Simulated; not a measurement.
Elements on the sites of an ideal fcc lattice, at a guessed lattice constant:

```
Cu Pd
1.0
    -3.79371    3.79371   -3.79371
     3.79371    3.79371    3.79371
     3.79371   -3.79371   -3.79371
Cu Pd
8 8
Cartesian
  1.8969 -1.8969 -3.7937
  0.0000 0.0000 -3.7937
  1.8969 1.8969 -3.7937
  1.8969 0.0000 -1.8969
  3.7937 1.8969 -1.8969
  0.0000 0.0000 0.0000
  3.7937 1.8969 1.8969
  -1.8969 3.7937 -1.8969
  3.7937 -1.8969 -1.8969
  3.7937 0.0000 0.0000
  -1.8969 1.8969 -3.7937
  0.0000 1.8969 -1.8969
  1.8969 3.7937 -1.8969
  1.8969 1.8969 0.0000
  0.0000 3.7937 0.0000
  1.8969 3.7937 1.8969
```

Cell and atoms were relaxed without symmetry on coarser meshes and computed once more. Theory: DFT PBEsol, scalar-relativistic, plane waves, PAW.

Plane waves to 420 eV, a k mesh through Γ of 6×6×6 on the computed 16-atom cell and Gaussian smearing (0.10 eV); no spin polarisation.

The relaxation ran on 3×3×3 k points with a smearing of 0.1 eV, from sites shaken by 0.02 Å.

Problem. What does the relaxation give?

Solution. A volume of 13.09 Å³/atom and no gap on the mesh. It lies 0.07 eV/atom below the elements' standard states (static lattices, no corrections for gases). The atoms leave their sites by 0.05 Å (root mean square) and 0.10 Å at most, and the cell stretches by up to 0.7 % at fixed volume.

```
Cu Pd
1.0
    -3.73842    3.73787   -3.71898
     3.76551    3.76525    3.71927
     3.73874   -3.73816   -3.71959
Cu Pd
8 8
Direct
  0.25408 0.00004 0.74664
  0.49459 0.00095 0.50691
  0.74787 0.49854 0.75120
  0.25153 0.24293 0.49947
  0.50215 0.75430 0.75046
  0.99772 0.99772 0.00066
  0.00441 0.75423 0.25281
  0.74421 0.24303 0.99204
  0.99291 0.24583 0.75035
  0.00553 0.50482 0.50001
  0.75696 0.99801 0.24162
  0.49612 0.24585 0.25354
  0.75336 0.75339 0.51127
  0.24690 0.49919 0.25293
  0.50565 0.49294 0.98792
  0.24264 0.75333 0.00063
```

Cost: 2 runs of about 8.9 core-minutes in all (earlier runs that led there not counted), on Intel Xeon 6975P-C (Granite Rapids) (shared hosts).